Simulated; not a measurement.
# Formation energy of ThTe in the PtS-type structure

Level of theory: DFT, LDA, scalar-relativistic, no spin polarisation; plane waves to 420 eV with PAW datasets, 8×8×4 k-mesh, Gaussian smearing of 0.05 eV. The datasets are the program's generated set soft_2.

This is a trial structure; measured cells of the compound in the Crystallography Open Database are in space group Pm-3m.

Symmetry: P4_2/mmc, No. 131, tetragonal system. Conventional cell: a = 3.809 Å, b = 3.809 Å, c = 9.719 Å, α = 90.00°, β = 90.00°, γ = 90.00°. Th (site symmetry mmm) is surrounded by 4 Te at 3.09 Å. Around Te (site symmetry -4m2) lie 4 Th at 3.09 Å. (Neighbours are counted to 15 % beyond the shortest distance.)

The elements were computed in their standard states with the same datasets, cutoff and functional (metals past bismuth relaxed, though not below 94.5 % of their measured volumes, the rest of the way estimated from pressure and bulk modulus). Total energies depend on the potentials used, so only differences within one code and one set of settings carry meaning.

Energy of the relaxed cell (4 atoms, smearing extrapolated to zero): -39400.619 eV. Elements, in eV/atom: Th -12872.385, Te -6827.198.

Task: What is the formation energy?

Result: [-39400.619 − (2 × -12872.385 + 2 × -6827.198)] / 4 = -0.36 eV/atom, or -35 kJ per mole of atoms.

The value is for 0 K, without zero-point energy. A negative value shows stability against the elements alone, not against other compounds or structures.

A formal count (Th⁴⁺, Te²⁻) leaves 2 electrons a formula unit beyond the anions' closed shells. They go into the bands above the anion p states, which fits the metal found.

No spin–orbit coupling, a notable omission for heavy elements.

Wall-clock times with 4 atoms in the input, where recorded: LDA fixed-volume relaxation (4 runs), 30 to 36 s each; LDA single point, 33 s. They ran on 4 threads of Arm Neoverse N1. Launch command: `dft run input.yaml --threads 4 --pin off --max-ram 4096MiB --backend cpu --events-out ev --progress --plain --runs-dir out`. Each time covers all that its run computed. The hosts were shared with other jobs. The program was a development build.
